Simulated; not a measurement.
Theory: DFT PBE, scalar-relativistic, plane waves, PAW. Cutoff 420 eV, Γ-centred meshes of about 0.25 Å⁻¹ or finer for metals and 0.3 Å⁻¹ for insulators (2π included), Gaussian smearing. No spin polarisation.

These are static total energies at zero pressure.

Two relaxed structures of Al₃Si₂N₃:

A.

```
Al Si N
1.0
     3.11072    0.00000    0.00000
     0.00000    3.36847    0.00000
     0.00000    0.00000    9.62081
Al Si N
3 2 3
Cartesian
  1.5554 1.6842 6.6744
  0.0000 0.0000 4.6369
  1.5554 1.6842 2.5075
  0.0000 0.0000 0.4567
  0.0000 1.6842 8.5911
  1.5554 0.0000 5.7149
  0.0000 1.6842 3.5989
  1.5554 0.0000 1.4924
```

B.

```
Al Si N
1.0
     3.10735    0.00000    0.00000
     0.00000    6.86864    0.00000
     0.00000    0.00000    4.70162
Al Si N
3 2 3
Direct
  0.50000 0.71174 0.47371
  0.50000 0.28826 0.47371
  0.00000 0.50000 0.96983
  0.50000 0.00000 0.75085
  0.00000 0.00000 0.12708
  0.50000 0.50000 0.73312
  0.00000 0.72245 0.23585
  0.00000 0.27755 0.23585
```

Task: Which would you expect to be lower, and how large is the difference?

Result: A is lower, by 55 meV/atom. A has space group Pmm2 (No. 25), 12.6 Å³/atom and no gap on its mesh; B has space group Pmm2 (No. 25), 12.5 Å³/atom and no gap. The shortest distance is 1.87 Å (Si–N) in A and 1.90 Å (Al–N) in B. A and B both hold Si–Si chains. In A, around Al on its first site lie 2 N at 1.94 Å and 2 Si at 2.47 Å; Si on its first site has 2 N at 1.87 Å and 2 Si at 2.25 Å; N on its first site has 4 Al at 1.89–1.94 Å; 5 more sites not described. In B, Al on a site of symmetry m is surrounded by 3 N at 1.90–1.92 Å and 1 Si at 2.37 Å; Si on its first site is surrounded by 2 Si at 2.35 Å and 2 Al at 2.37 Å; around N on a site of symmetry mm2 lie 4 Al at 1.90–1.91 Å; 3 more sites not described. Both come from trial cells of a structure search, whose lowest cell (P3m1, 12.6 Å³/atom) lies 59 meV/atom below the lower of the two.

Trial moments fell under 0.15 μB along the way in Pmm2; another start might hold them. With atoms moved at random, A came back. B had no clear such test and can be a saddle point. Some candidate types were left out of the draw beforehand, so a known form may be missing.

Wall time of the runs with 8 atoms in the input, where recorded: PBE single point (4 runs), 11 s each; PBE cell relaxation (3 runs), 45 s to 1.9 min each. They ran on one thread of AMD EPYC 9R45 (Zen 5). Launch command: `dft run input.yaml --threads 1 --pin off --max-ram 2560MiB --backend cpu --events-out ev --progress --plain --runs-dir out`. Each time covers all that its run computed. The hosts were shared, and the program was a development build.
